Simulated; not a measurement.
Computed with an electronic-structure code, DFT PBE, scalar-relativistic, plane waves, PAW. All cells share a 420 eV cutoff and Γ-centred k meshes spaced at most about 0.3 Å⁻¹ (about 0.25 or finer for metals, 2π included). No spin polarisation.

These are static total energies at zero pressure.

Two relaxed structures of SnBi2O4:

A.

Space group Fd-3m:1 (No. 227). a = 10.111 Å, b = 10.111 Å, c = 10.111 Å, α = 90.00°, β = 90.00°, γ = 90.00°
```tsv
atom	site	symmetry	x	y	z
Sn	8a	-43m	0.5000	0.0000	0.5000
Bi	16d	.-3m	0.1250	0.6250	0.1250
O	32e	.3m	0.8660	0.1340	0.1340
```

B.

Space group Pbam (No. 55). a = 6.724 Å, b = 9.875 Å, c = 3.267 Å, α = 90.00°, β = 90.00°, γ = 90.00°
```
atom  site  symmetry       x       y       z
  Sn    2a     ..2/m  0.5000  0.5000  0.0000
  Bi    4h       ..m  0.4976  0.1691  0.5000
   O    4g       ..m  0.6718  0.6762  0.0000
   O    4h       ..m  0.6619  0.4123  0.5000
```

Task: Which would you expect to be lower, and how large is the difference?

Result: B is lower, by 11 meV/atom. A has the spinel type, space group Fd-3m (No. 227), 18.5 Å³/atom and a gap of 0.46 eV on its mesh; B has space group Pbam (No. 55), 15.5 Å³/atom and no gap. Counting O atoms around Bi and Sn (those within 1.25 times the shortest such distance or 1.15 times the sum of covalent radii), A has Sn 4, Bi 6 and B has Sn 6, Bi 6. The denser one is the lower, and pressure would at first widen the difference. Both come from invented guesses.

For metals, differences of a few meV/atom aren't resolved. These runs have no spin–orbit coupling, which can matter for Bi. Kohn–Sham gaps at this level usually fall short of measured ones. The missing spin–orbit coupling can work the other way here. The zero gap of Pbam may come from the functional, which often closes small gaps. Cells relaxed within their symmetry can be saddle points.
